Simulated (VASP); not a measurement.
Runs of VASP 6.6.1 on PtRh. Symmetry: Fm-3m, No. 225, cubic system. Conventional cell: a = 4.870 Å, b = 4.870 Å, c = 4.870 Å, α = 90.00°, β = 90.00°, γ = 90.00°. Rh (site symmetry m-3m) has 6 Pt at 2.43 Å as nearest neighbours. Pt (site symmetry m-3m) is surrounded by 6 Rh at 2.43 Å. The cell was built by a generator and needn't be a form met in nature.

```csv
task,level,potentials or basis,cell,cutoff (eV),gap on the mesh (eV),pressure (GPa),relaxed volume (Å³/atom)
relaxation of cell and atoms,PBEsol,"VASP PAW PBE potentials, release 64 (Rh_pv, Pt)",relaxed,600,none,0.0,16.52
relaxation of cell and atoms,optB88-vdW,"VASP PAW PBE potentials, release 64 (Rh_pv, Pt)",relaxed,600,none,0.0,(a)
relaxation of cell and atoms,AM05,"VASP PAW PBE potentials, release 64 (Rh_pv, Pt)",relaxed,600,none,0.0,16.44
relaxation of cell and atoms,rev-vdW-DF2,"VASP PAW PBE potentials, release 64 (Rh_pv, Pt)",relaxed,600,none,0.0,16.93
```

Alike in all rows: no spin polarisation; k mesh 9 × 9 × 9; smearing fermi-dirac 0.05 eV.

**Question.** Fill in the values left out.

**Answer.** (a) 17.26.

Caveats: the PAW data sets were made with another functional, which shifts forces and pressure a little; the volume moved by over 15 % at a fixed basis, so the end points are rough (some runs).

A k mesh can miss the band edges, and the runs leave out spin-orbit coupling on Pt, Rh.

A gap of «none» marks a metal or a gap under the smearing width.

Runs at the PBE level aren't shown here.

Wall time of the runs with 2 atoms in the input: PBEsol cell relaxation, 49 s; AM05 cell relaxation, 58 s; rev-vdW-DF2 cell relaxation, 2.5 min; optB88-vdW cell relaxation, 3.6 min. They ran on one MPI rank of Intel Xeon 6975P-C (Granite Rapids). Launch command: `mpirun -np 1 vasp_std > vasp.out`. Each time covers all that its run computed. The hosts were shared with other jobs.
